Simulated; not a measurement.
Input

```yaml
crystal:
  lattice:
    - [14.0, 0.0, 0.0]
    - [0.0, 14.4, 0.0]
    - [0.0, 0.0, 14.8]
  atoms:
    - { symbol: W, position: [0.5, 0.5, 0.5], spin: 6.0 }
  symmetry: { detect: false, time_reversal: true }
hamiltonian:
  xc: pbesol
  pseudopotentials:
    kind: paw
    paw:
      W: "pseudopotentials/W.paw"
basis:
  ecutwfc: 420
  fft_grid_basis: typed
kpoints:
  mp_grid: { grid: [1, 1, 1], shift: [0, 0, 0] }
magnetization:
  spin_polarized: true
scf:
  occupations: { method: fermi_dirac, width: 0.01 }
```

Terminal output

```
Warning: the record states the generating functional pbe (its physics header spells it `PBE`), which answers neither for hamiltonian.xc's functional nor for the pbesol family's — results may be inconsistent (PPs are generated against a specific XC)
Warning: where an SCF of this run starts from atoms to list the orders of its open shells, W (site 0, from 0) starts with 4.00 μB on its 5d shell, in the place of the 6.00 μB that the deck gives it: its open shells can hold no more by Hund's first rule. To start from spheres of the given moment, type scf.initial_density.shell_occupations: []
Engine: dft, x86_64-unknown-linux-gnu
Pseudopotentials: kind: paw
Pseudopotential: W, paw, valence charge 14, recommended cutoff 420 eV (normal) 
Functional definition: PBEsol
  exchange = pbesol_x
  correlation = pbesol_c
Crystal: 1 atoms, lattice volume = 2983.680 Å³
Basis set: ecut = 420 eV, 58327 PW (Γ)
Bands: 14, of which v1, the nominal top of the filled ones, is band 7 counted from 1 (6 counted from 0)
Symmetry: 1 space group operations
k-points: 1
Non-local potential: W, projectors of the file, l = 0: 3, l = 1: 2, l = 2: 2, l = 3: 1
PAW form: soft (Blöchl's): semilocal exchange-correlation on the pseudo side does not see the compensation charge
PAW frozen core: W, regenerated for the run's functional, and the local potential with it (the file was generated under x = pbe(κ = 0.804, μ = 0.2195149727645171), c = pbe(β = 0.06672455060314922))
PAW one-centre angular grid: W, 590 points (default); XC on 64 Gauss nodes
Initial density: superposition of atomic densities (neutral atoms: chi_scale 0, normalization atom)
Starting moments: Σ|m| = 6 μB on 1 of 1 site
Initial wavefunctions: pseudopotential atomic-orbital guess
Functional: x = pbesol(κ = 0.804, μ = 0.12345679012345678), c = pbesol(β = 0.046)
SCF iter   1: F=—  HF=-10246.551813 eV  |F-HF|=—  |Δ(HF+E_count)|=         —  Δρ=3.24e-3 (↑3.24e-3 ↓1.45e-3)  dr2=4.54e-1  dr2_m=1.21e-1  M=5.025 μB ∫|m|=5.030 μB  β_m=0.30  ethr=3.10e-3  ⟨swp⟩=6.0  Hψ=179  notcnv=0
Mixer restart at iter 1: flushing history
SCF iter   2: F=—  HF=-10246.699454 eV  |F-HF|=—  |Δ(HF+E_count)|=   1.48e-1  Δρ=2.93e-3 (↑2.93e-3 ↓1.43e-3)  dr2=3.45e-1  dr2_m=1.08e-1  M=5.411 μB ∫|m|=5.416 μB  β_m=0.34  ethr=3.10e-3  ⟨swp⟩=2.0  Hψ=54  notcnv=0
spin=Collinear: Resta preconditioning applied to the charge; magnetization (m = ρ↑ − ρ↓) channel mixes plain (no charge-response kernel on spin).
SCF iter   3: F=—  HF=-10247.370213 eV  |F-HF|=—  |Δ(HF+E_count)|=   6.71e-1  Δρ=7.28e-4 (↑7.28e-4 ↓2.48e-4)  dr2=9.63e-3  dr2_m=6.14e-3  M=6.000 μB ∫|m|=6.004 μB  β_m=0.54  ethr=2.47e-3  ⟨swp⟩=3.5  Hψ=59  notcnv=0  defer=4
SCF iter   4: F=—  HF=-10247.323242 eV  |F-HF|=—  |Δ(HF+E_count)|=   4.70e-2  Δρ=1.04e-3 (↑1.04e-3 ↓5.64e-4)  dr2=4.31e-2  dr2_m=1.47e-2  M=6.000 μB ∫|m|=6.004 μB  β_m=0.54  ethr=6.88e-5  ⟨swp⟩=3.5  Hψ=74  notcnv=0  defer=4
SCF iter   5: F=—  HF=-10247.262384 eV  |F-HF|=—  |Δ(HF+E_count)|=   6.09e-2  Δρ=1.11e-3 (↑1.11e-3 ↓4.43e-4)  dr2=5.03e-2  dr2_m=1.41e-2  M=6.000 μB ∫|m|=6.004 μB  β_m=0.45  ethr=6.88e-5  ⟨swp⟩=5.0  Hψ=83  notcnv=0  defer=4
SCF iter   6: F=—  HF=-10247.335437 eV  |F-HF|=—  |Δ(HF+E_count)|=   7.31e-2  Δρ=6.05e-4 (↑6.05e-4 ↓2.50e-4)  dr2=1.47e-2  dr2_m=4.21e-3  M=6.000 μB ∫|m|=6.004 μB  β_m=0.67  ethr=6.88e-5  ⟨swp⟩=3.5  Hψ=78  notcnv=0  defer=3
SCF iter   7: F=—  HF=-10247.387754 eV  |F-HF|=—  |Δ(HF+E_count)|=   5.23e-2  Δρ=9.16e-5 (↑9.16e-5 ↓4.34e-5)  dr2=3.85e-4  dr2_m=8.80e-5  M=6.000 μB ∫|m|=6.004 μB  β_m=0.77  ethr=6.88e-5  ⟨swp⟩=3.5  Hψ=65  notcnv=0  defer=3
SCF iter   8: F=—  HF=-10247.391647 eV  |F-HF|=—  |Δ(HF+E_count)|=   3.89e-3  Δρ=1.04e-5 (↑9.22e-6 ↓1.04e-5)  dr2=8.22e-6  dr2_m=7.07e-7  M=6.000 μB ∫|m|=6.004 μB  β_m=0.88  ethr=2.75e-6  ⟨swp⟩=3.5  Hψ=62  notcnv=0  defer=3
SCF iter   9: F=—  HF=-10247.391702 eV  |F-HF|=—  |Δ(HF+E_count)|=   5.51e-5  Δρ=9.90e-6 (↑9.90e-6 ↓6.57e-6)  dr2=3.51e-6  dr2_m=1.45e-6  M=6.000 μB ∫|m|=6.004 μB  β_m=0.71  ethr=5.87e-8  ⟨swp⟩=2.5  Hψ=47  notcnv=0  defer=3
SCF iter  10: F=—  HF=-10247.391857 eV  |F-HF|=—  |Δ(HF+E_count)|=   1.54e-4  Δρ=1.83e-6 (↑1.83e-6 ↓9.63e-7)  dr2=7.68e-8  dr2_m=4.15e-8  M=6.000 μB ∫|m|=6.004 μB  β_m=0.85  ethr=2.50e-8  ⟨swp⟩=3.0  Hψ=53  notcnv=0  defer=3
iter 11 met the thresholds in force, and the SCF goes on: an eigenvalue changes by 8.51 meV, over its tolerance of 0.50 meV (output.eigenvalues, Limitations)
SCF iter  11: F=-10247.391862 eV  HF=-10247.391862 eV  |F-HF|=1.76e-7  |Δ(HF+E_count)|=   4.89e-6  Δρ=4.64e-7 (↑2.59e-7 ↓4.64e-7)  dr2=1.17e-8  dr2_m=1.27e-9  M=6.000 μB ∫|m|=6.004 μB  β_m=0.86  ethr=5.49e-10  ⟨swp⟩=1.0  Hψ=89  notcnv=0
iter 12 met the thresholds in force, and the SCF goes on: an eigenvalue changes by 2.35 meV, over its tolerance of 0.50 meV (output.eigenvalues, Limitations)
SCF iter  12: F=-10247.391862 eV  HF=-10247.391862 eV  |F-HF|=9.49e-9  |Δ(HF+E_count)|=   1.72e-7  Δρ=6.37e-8 (↑6.37e-8 ↓5.05e-8)  dr2=1.19e-10  dr2_m=6.74e-11  M=6.000 μB ∫|m|=6.004 μB  β_m=1.00  ethr=8.37e-11  ⟨swp⟩=1.0  Hψ=82  notcnv=0
Mixer restart at iter 12: flushing history
SCF iter  13: F=-10247.391862 eV  HF=-10247.391862 eV  |F-HF|=6.00e-11  |Δ(HF+E_count)|=   9.66e-9  Δρ=2.83e-8 (↑2.83e-8 ↓8.41e-9)  dr2=7.31e-11  dr2_m=4.50e-12  M=6.000 μB ∫|m|=6.004 μB  ethr=1.00e-12  ⟨swp⟩=1.0  Hψ=78  notcnv=0
SCF 1 converged in 13 iterations: F = -10247.391862 eV  dr2 = 7.31e-11
iteration 13: the least curvature of the free energy that was read at this close is 0.805 (0.915 in the run's own bands): not negative
SCF converged after 13 iterations
an eigenvalue changed by more than its tolerance at an iteration that met the thresholds in force, so the SCF went on 2 times, its first undamped step at iteration 12: the last check found none over its tolerance
Magnetization: 6.0000 μB (10.0000 up, 4.0000 down)
Absolute magnetization: 6.0038 μB (∫|ρ↑−ρ↓|, with the PAW one-centre terms)
Spin contamination: 0.0011 ħ² per cell (⟨S²⟩ above its minimum at these occupations)
Per-site moments (μB) at R_I (Å): [(5.999938590956407, 5.775)]
Free energy (F): -10247.391862 eV
Harris-Foulkes:  -10247.391862 eV  (|F-HF|=6.00e-11)
Internal energy: -10247.391862 eV  (E = F + TS)
E sigma→0 (E₀):  -10247.391862 eV
Fermi energy:    -3.164369 eV
--- Per-component energies (eV) ---
  E_band       = -420.129769
  E_kinetic    = 451.121252
  E_local      = -2946.648673  (includes V_loc(G=0)·N_el)
  E_nonlocal   = 11.156878
  E_hartree    = 1213.304061
  E_xc         = -259.798564
  E_vxc        = -231.756508  (∫ρ·V_xc dr)
  E_paw        = -8438.846846  (= ΣΔE_a)
  E_vpaw       = -130.611197  (= ΣTr[D̂ρ^β])
  E_aug_tail   = -0.000065  (compensation charges beyond the density's cutoff)
  E_ewald      = -277.901696
  E_core_change = 0.221792  (= ΣΔE_core)
  E_smearing   = -0.000000  (= −TS)
  E_closure    = 0.000000  (closes the sum)
  Σ components = -10247.391862   (vs F -10247.391862, Δ=0.00e0)
--- Band table (eV) ---
  k-point 0 ↑: bands = ["-76.9587", "-41.5550", "-41.5550", "-41.5550", "-5.6788", "-3.9662", "-3.9662", "-3.9662", "-3.9662", "-3.9662", "-1.2338", "-1.2330", "-1.2318", "-0.0938"]
  k-point 0 ↓: bands = ["-75.2782", "-39.2393", "-39.2393", "-39.2393", "-2.3786", "-0.6244", "-0.6241", "-0.6239", "-0.6239", "-0.6238", "0.2066", "0.7383", "0.7704", "0.8048"]
```

The run behind this needed 33 s of wall time on 2 threads (processor not recorded). The program was a development build.
